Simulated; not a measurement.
# Notes on Ca$_{2}$CuBr$_{2}$O$_{2}$

```
CELL_PARAMETERS angstrom
0.06521 3.62772 0.04761
3.77805 0.06521 -0.04041
2.01164 1.74040 -8.81397
ATOMIC_POSITIONS crystal
Cu 0.01573 0.97108 0.00491
O 0.47446 0.01356 0.99620
O 0.99390 0.53915 0.99032
Ca 0.40990 0.39240 0.18799
Ca 0.56353 0.60019 0.81693
Br 0.14902 0.16448 0.65958
Br 0.83100 0.81703 0.32710
```

Method: r2SCAN, with U = 7.22 eV and J = 0.59 eV on Cu d (atomic projectors), collinear spin; PAW, plane waves to 500 eV, 5×5×2 (shifted by 0.5, 0.5, 0.5 steps) mesh, fermi-dirac occupations (width 0.0277 eV), atoms fixed.

No atom carries over 0.3 μB, and the net moment is 0.28 μB a cell; the state need not be the lowest.

Problem. Which atom feels the largest force, and which way?

Solution. The largest is on Cu1: 7.59 eV/Å, components (5.32, -5.41, -0.16). It makes 129° with the line to a nearest neighbour, O2 at 1.66 Å.

Problem. Describe some of the short contacts.

Solution. Cu–O at 1.66 Å: least valence density 1.35 e/Å³ and ELF 0.34 there. Ca–O at 2.35 Å: least valence density 0.28 e/Å³ and ELF 0.09 there. Ca–Br at 2.81 Å: least valence density 0.20 e/Å³ and ELF 0.09 there. Both are smooth PAW fields, read partly inside the augmentation spheres.

Problem. What does the stress say?

Solution. The pressure is 12.7 GPa (compression positive), so with the atoms held at these fractions the cell would first expand; the forces are large, so a full relaxation may end otherwise. The principal stresses 2.1, 16.1, 19.9 GPa differ, so its shape would change too.

Problem. Metal or insulator?

Solution. It is a metal, with about 0.97 states/eV a cell as the mean within 0.25 eV of the Fermi level, mostly O p (44 %) and Cu d (43 %).

Origin: a strained cell with displaced atoms, so it need not be a known compound. Caveats: the k mesh is coarse if the cell is a metal; atoms or cell far from equilibrium.

Timing: the run behind this (7 atoms in its input) took 69 s of wall time on one thread (processor not recorded). The program was a development build.
